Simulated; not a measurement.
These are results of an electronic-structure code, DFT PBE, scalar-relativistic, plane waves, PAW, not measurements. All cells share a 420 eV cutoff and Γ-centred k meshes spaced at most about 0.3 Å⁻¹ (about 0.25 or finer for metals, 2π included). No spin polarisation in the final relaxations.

Temperature and zero-point effects are left out. All come from trial cells, and lower structures may exist.

Problem. Order these relaxed structures of B6Ir by energy, lowest first, with the energy over the lowest of them.
1.

```
B Ir
1.0
    -2.81329    2.81329    2.81329
     2.81329   -2.81329    2.81329
     2.81329    2.81329   -2.81329
B Ir
6 1
Direct
  0.00000 0.35764 0.35764
  0.00000 0.64236 0.64236
  0.35764 0.00000 0.35764
  0.64236 0.00000 0.64236
  0.35764 0.35764 0.00000
  0.64236 0.64236 0.00000
  0.00000 0.00000 0.00000
```

2.

```
B Ir
1.0
     4.82590    0.00000    0.00000
    -2.41295    4.17935    0.00000
     0.00000    0.00000    3.18498
B Ir
6 1
Cartesian
  2.4129 0.0000 0.0000
  -1.2065 2.0897 0.0000
  1.2065 2.0897 0.0000
  2.4129 0.0000 1.5925
  -1.2065 2.0897 1.5925
  1.2065 2.0897 1.5925
  0.0000 0.0000 0.0000
```

Solution. 2 (0 meV/atom), 1 (203 meV/atom). Forms: 2 P6/mmm; 1 Im-3m. Counting B atoms around Ir (those within 1.25 times the shortest such distance or 1.15 times the sum of covalent radii, 1.27 where that leaves under three; a plus sign parts nearer from farther groups): cell 2 has Ir 6+12; cell 1 has Ir 6. Cell 2 holds B–B chains (shortest 1.59 Å); cell 1 holds B–B pairs (shortest 1.60 Å). Even the lowest lies +1.00 eV/atom against the elements.

Spin–orbit coupling, which can matter for Ir, is left out. Cells relaxed within their symmetry can be saddle points. Some structure types and database cells were kept out of the candidates from the start, so a known form may be missing.

Cost: of two of the runs behind this (PBE cell relaxation; inputs of 7 atoms), the shorter took 41 s of wall time and the longer 94 s, on one thread of Intel Xeon at 2.5 GHz (Skylake/Cascade Lake). Launch command: `dft run input.yaml --threads 1 --pin off --max-ram 2560MiB --backend cpu --events-out ev --progress --plain --runs-dir out`. The hosts were shared, so the times are rough. The program was a development build.
